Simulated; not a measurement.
All cells: G0W0@PBE, full frequency by contour deformation, hard PAW set made for 700 eV, band sums completed; response cutoff 200 eV, empty bands to 110 eV before completion, primitive cells on a 4×4×4 mesh, no spin-orbit coupling. Band edges are those of the mesh. The build that completes the sums treats q → 0 its own way. The mesh is coarse, the sums aren't at the basis limit and many cells are compressed or hypothetical, so the values aren't those of the ambient crystals.

Question: Order these cells by the G0W0 gap between the Kohn-Sham band edges, smallest first.
A. BeS (F-43m), 2 atoms, 14.0 Å³ an atom
B. KBr (Fm-3m), 2 atoms, 34.6 Å³ an atom
C. SnO2 (Fm-3m), 3 atoms, 9.6 Å³ an atom
D. OsO₂ (Fm-3m), 3 atoms, 9.5 Å³ an atom

Answer: D (1.89 eV), C (3.16 eV), A (4.58 eV), B (7.30 eV).

This ran on a trial build of the method. Model cells at fixed atoms, which needn't be the relaxed known crystals. OsO2: open d or f shells are treated without spin polarisation, so the state needn't be the lowest.
